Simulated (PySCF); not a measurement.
The system is CO, in a box.

```
C O
1.0
    10.00000    0.00000    0.00000
     0.00000   10.00000    0.00000
     0.00000    0.00000   10.00000
C O
1 1
Direct
  0.54929 0.48659 0.52812
  0.45331 0.51761 0.47868
```

Base run:

```yaml
Program: PySCF 2.14.0
Functional: N12
Potentials_or_basis: cc-pvdz (all-electron)
k_mesh: 1 × 1 × 1
Occupations: fixed
Spin: no spin polarisation
```

Its results: gap between the frontier levels 7.30 eV.

Question: After a change of settings the same cell gave: gap between the frontier levels 10.17 eV. Which change was it?
A. functional from N12 to M06; dispersion from none to D4
B. functional from N12 to X3LYP; dispersion from none to D3(BJ)
C. functional from N12 to SOGGA11

Answer: A.

Caveats: this is a molecule in a periodic box at the Γ point, so its band gap is the HOMO-LUMO gap; the basis of atomic orbitals isn't converged, which shifts pressures, moduli and gaps.

Runs at the PBE level aren't shown here.

Run times: 4 timed runs behind this (inputs of 2 atoms) needed 2.7 to 3.3 s of wall time each, on 2 threads of Intel Xeon at 2.7 GHz. The hosts were shared, so the times are rough.
